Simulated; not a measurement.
# Structure optimisation: magnesium, diamond

All numbers below come from DFT, LDA (PW92), plane waves (420 eV) with PAW, scalar-relativistic. The PAW files were generated under PBE, with cores re-solved for the functional.

k-point mesh 9×9×9, Fermi-Dirac smearing 0.1 eV, no spin polarisation. Cell and atoms relax.

Starting structure:

```yaml
crystal:
  lattice:
    - [0.0, 3.1538244874, 3.1538244874]
    - [3.1538244874, 0.0, 3.1538244874]
    - [3.1538244874, 3.1538244874, 0.0]
  atoms:
    - { symbol: Mg, position: [0.125, 0.125, 0.125] }
    - { symbol: Mg, position: [0.875, 0.875, 0.875] }
hamiltonian:
  xc: lda
  pseudopotentials:
    kind: paw
    paw:
      Mg: "pseudopotentials/Mg.paw"
basis:
  ecutwfc: 420
  fft_grid_basis: typed
kpoints:
  mp_grid: { grid: [9, 9, 9], shift: [0, 0, 0] }
magnetization:
  spin_polarized: false
scf:
  occupations: { method: fermi_dirac, width: 0.1 }
relax:
  max_steps: 60
  f_tol: 0.01
  cell: {}
```

**Question.** What cell does the relaxation end in?

**Answer.** Fd-3m with a = 6.693 Å; 37.48 Å³ per atom against 31.37 at the start (19.5 %).

**Question.** How much energy does the relaxation gain?

**Answer.** 53.7 meV per atom.

Path of the relaxation (the plane waves are chosen anew near the end, which can shift the energy a little):

```tsv
step	E − E(final) (meV/atom)	V (Å³/atom)	P (GPa)	max force (eV/Å)
0	53.75	31.370	3.23	0.000
1	7.94	34.976	1.02	0.000
2	0.72	36.947	0.19	0.000
3	0.42	37.477	0.00	0.000
4	0.00	37.477	0.02	0.000
```

Run time: the run behind this (2 atoms in its input) took 2.2 s (wall time) on 2 threads of Intel Xeon Platinum 8559C (Emerald Rapids). The command was `dft run input.yaml --threads 2 --pin off --max-ram 5120MiB --backend cpu --events-out ev --progress --plain --runs-dir out`. The host was shared, and the program was a development build.
